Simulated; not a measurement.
# AlCu (I-4m2): notebook

Runs on AlCu. Level: PBE. Tasks: single point.

All numbers are computed with an electronic-structure code; they aren't measurements. Logs are shortened: lines on timing, memory, paths and dates and some standing lists are left out, and cuts for length are marked.

## (1) The cell of the first run

It takes space group I-4m2 (No. 119, tetragonal). Conventional cell: a = 3.255 Å, b = 3.255 Å, c = 4.514 Å, α = 90.00°, β = 90.00°, γ = 90.00°. Al (site symmetry -4m2) has 4 Cu at 1.98 Å as nearest neighbours. Cu (site symmetry -4m2) has 4 Al at 1.98 Å as nearest neighbours.

The cell was built by a generator and needn't be a form met in nature.

## (2) Single point, PBE (strained by +2 %)

File input.yaml:

```yaml
crystal:
  lattice:
    - [0.0, 2.3019026256, 2.25676728]
    - [2.3019026256, 0.0, 2.25676728]
    - [2.3019026256, 2.3019026256, 0.0]
  atoms:
    - { symbol: Al, position: [0.75, 0.75, 0.75] }
    - { symbol: Cu, position: [0.0, 0.0, 0.0] }
hamiltonian:
  xc: pbe
  pseudopotentials: { kind: paw }
kpoints:
  mp_grid: { grid: [10, 10, 10] }
scf:
  occupations: { method: fermi_dirac, width: 0.05 }
output:
  forces: true
  stress: true
  eigenvalues: true
```

Potentials or basis: built-in PAW.

Run with:

```sh
dft run input.yaml --threads 2 --pin off --max-ram 5632MiB --backend cpu --events-out ev --progress --plain --runs-dir out
```

The program printed:

```text
Warning: RAYON_NUM_THREADS=2 ignored (pool sized by the plan → 2); use --threads N
Engine: dft, aarch64-unknown-linux-gnu
Pseudopotentials: kind: paw
Pseudopotential: Al, paw, valence charge 3, recommended cutoff 420 eV (normal), Al.paw
Pseudopotential: Cu, paw, valence charge 19, recommended cutoff 420 eV (normal), Cu.paw
Functional definition: PBE
  parameter kappa = 0.804
  parameter beta = 0.06672455060314922
  exchange = pbe_x(kappa = kappa, mu = beta*pi^2/3)
  correlation = pbe_c(beta = beta)
Crystal: 2 atoms, lattice volume = 23.916 Å³
Basis set: ecut = 420 eV, 475 PW (Γ), exchange–correlation on 48×48×48 points (8 copies of the dense FFT grid, shifted against one another)
Bands: 15, of which v1, the nominal top of the filled ones, is band 11 counted from 1 (10 counted from 0)
Symmetry: 8 space group operations
Space group: I-4m2 (ITA 119), of the structure as read, at distance tolerance 2.9e-5 Å
k-points: 102 of 1000 (time reversal used)
Non-local potential: Al, projectors of the file, l = 0: 2, l = 1: 2, l = 2: 1
Non-local potential: Cu, projectors of the file, l = 0: 3, l = 1: 2, l = 2: 3, l = 3: 1
PAW form: soft (Blöchl's): semilocal exchange-correlation on the pseudo side does not see the compensation charge
PAW one-centre angular grid: Al, 110 points (default); XC on 64 Gauss nodes
PAW one-centre angular grid: Cu, 590 points (default); XC on 64 Gauss nodes
Initial density: superposition of atomic densities (neutral atoms: chi_scale 0, normalization atom), corrected by the library's trained network
Initial wavefunctions: pseudopotential atomic-orbital guess
Functional: x = pbe(κ = 0.804, μ = 0.2195149727645171), c = pbe(β = 0.06672455060314922)
SCF iter   1: F=—  HF=-7157.962657 eV  |F-HF|=—  |Δ(HF+E_count)|=         —  Δρ=9.49e-3  dr2=1.08e-2  ethr=1.77e-3  ⟨swp⟩=5.2  Hψ=7811  notcnv=0
preconditioner: auto → none  [metal: Δε(μ)=0.036 eV  Ē_g=11.470 eV  σ=0.050 eV  W_gap=0.18  n_scr=8 (ndim 8)  ℏωp=28.4 eV  f_vac=0.000  D(μ)=0.73/eV (n_scr^D=0)  sad-step TF]
SCF iter   2: F=—  HF=-7157.963690 eV  |F-HF|=—  |Δ(HF+E_count)|=   1.03e-3  Δρ=2.87e-3  dr2=1.34e-3  ethr=4.92e-5  ⟨swp⟩=2.0  Hψ=3382  notcnv=0  defer=20
SCF iter   3: F=—  HF=-7157.963340 eV  |F-HF|=—  |Δ(HF+E_count)|=   3.50e-4  Δρ=4.22e-3  dr2=2.41e-3  ethr=6.08e-6  ⟨swp⟩=2.0  Hψ=3019  notcnv=0  defer=20
SCF iter   4: F=—  HF=-7157.963096 eV  |F-HF|=—  |Δ(HF+E_count)|=   2.44e-4  Δρ=1.93e-4  dr2=5.79e-6  ethr=6.08e-6  ⟨swp⟩=2.1  Hψ=2132  notcnv=0  defer=20
SCF iter   5: F=—  HF=-7157.963137 eV  |F-HF|=—  |Δ(HF+E_count)|=   4.07e-5  Δρ=1.94e-4  dr2=4.96e-6  ethr=2.63e-8  ⟨swp⟩=2.0  Hψ=2222  notcnv=0  defer=20
SCF iter   6: F=-7157.963140 eV  HF=-7157.963140 eV  |F-HF|=4.03e-9  |Δ(HF+E_count)|=   3.33e-6  Δρ=1.92e-5  dr2=6.23e-8  ethr=4.55e-10  ⟨swp⟩=3.6  Hψ=6561  notcnv=0
SCF 1 converged in 6 iterations: F = -7157.963140 eV  dr2 = 6.23e-8
SCF converged after 6 iterations
Free energy (F): -7157.963140 eV
Harris-Foulkes:  -7157.963140 eV  (|F-HF|=4.03e-9)
Internal energy: -7157.957140 eV  (E = F + TS)
E sigma→0 (E₀):  -7157.960140 eV
Entropy (-TS):   -0.006000 eV (-3.000 meV/atom)
Fermi energy:    14.434760 eV
--- Per-component energies (eV) ---
  E_band       = -424.231103
  E_kinetic    = 336.413825
  E_local      = -5079.081789  (includes V_loc(G=0)·N_el)
  E_nonlocal   = 403.979345
  E_hartree    = 2260.646820
  E_xc         = -134.309899
  E_vxc        = -151.002099  (∫ρ·V_xc dr)
  E_paw        = -2131.096199  (= ΣΔE_a)
  E_vpaw       = -455.832095  (= ΣTr[D̂ρ^β])
  E_aug_tail   = 0.000245  (compensation charges beyond the density's cutoff)
  E_ewald      = -2814.509488
  E_smearing   = -0.006000  (= −TS)
  E_closure    = 0.000000  (closes the sum)
  Σ components = -7157.963140   (vs F -7157.963140, Δ=0.00e0)
--- Forces (eV/Å), atoms counted from 1 ---
  atom   1  Al     0.00000000     0.00000000     0.00000000
  atom   2  Cu     0.00000000    -0.00000000     0.00000000
  max |Σ_I F_I| component: 1.67e-16 eV/Å
--- Stress (GPa, compression-positive) ---
      100.867160      -0.000000      -0.000000
       -0.000000     100.867160      -0.000000
       -0.000000      -0.000000      95.154284
  P = ⅓ Tr σ = 98.9629 GPa (989.629 kbar)
--- Band table (eV; the first three rows and the last of 102) ---
  k-point 0: bands = ["-100.6651", "-58.0648", "-58.0648", "-58.0515", "2.7100", "8.3884", "8.3884", "8.3987", "8.9680", "9.0377", "21.7084", "21.7084", "21.8182", "24.2169", "24.2169"]
  k-point 1: bands = ["-100.6652", "-58.0650", "-58.0648", "-58.0517", "2.9270", "8.3680", "8.4188", "8.4263", "8.9609", "9.0266", "19.7682", "21.3355", "21.4404", "24.7005", "24.7304"]
  k-point 2: bands = ["-100.6653", "-58.0656", "-58.0649", "-58.0519", "3.5668", "8.3105", "8.4770", "8.4911", "8.9689", "9.0178", "16.7833", "20.6889", "20.8598", "24.9168", "25.0152"]
  k-point 101: bands = ["-100.6659", "-58.0654", "-58.0654", "-58.0557", "7.3230", "7.7150", "9.1380", "9.1380", "9.3397", "10.2174", "11.6672", "15.3761", "15.3761", "19.0303", "21.0188"]
```

Wall time 1.7 s (2 threads of Arm Neoverse V2, shared host); peak memory 0.32 GiB.

Results:

| Property | Result |
| --- | --- |
| Free energy | -7157.9631 eV |
| Pressure | 99.0 GPa |
| Band gap on the k mesh | none (metal or under the smearing width) |

Caveat: the cell as given lies far from equilibrium.

## (3) Single point, PBE (strained by +4 %)

Edit input.yaml of step 2 so:

```diff
@@ -2,5 +2,5 @@
   lattice:
-    - [0.0, 2.3019026256, 2.25676728]
-    - [2.3019026256, 0.0, 2.25676728]
-    - [2.3019026256, 2.3019026256, 0.0]
+    - [0.0, 2.3470379712, 2.25676728]
+    - [2.3470379712, 0.0, 2.25676728]
+    - [2.3470379712, 2.3470379712, 0.0]
   atoms:
```

Potentials or basis: built-in PAW.

Run with:

```sh
dft run input.yaml --threads 2 --pin off --max-ram 5632MiB --backend cpu --events-out ev --progress --plain --runs-dir out
```

It took 1.8 s on 2 threads of Arm Neoverse V2, shared host; peak memory 0.33 GiB.

The run converged. Its results:

```yaml
Free_energy: -7158.5203 eV
Pressure: 85.1 GPa
Band_gap_on_the_k_mesh: none (metal or under the smearing width)
```

Stress tensor (GPa, compression positive):
```
87.86  0.00  0.00
 0.00 87.86  0.00
 0.00  0.00 79.64
```

Levels at points of the mesh, in eV from the Fermi level:
| k point | band 9 | band 10 | band 11 | band 12 | band 13 | band 14 |
| --- | --- | --- | --- | --- | --- | --- |
| (0.00, 0.00, 0.00) | -5.26 | -5.12 | 7.17 | 7.17 | 7.38 | 9.49 |
| (0.00, 0.00, -0.50) | -5.03 | -5.00 | -4.05 | 4.87 | 5.52 | 8.51 |
| (0.00, -0.50, -0.50) | -4.86 | -4.38 | -3.00 | 1.28 | 1.38 | 4.88 |
| (-0.50, -0.50, 0.00) | -4.89 | -3.86 | -2.55 | 0.80 | 0.80 | 4.45 |

Caveat: the cell as given lies far from equilibrium.
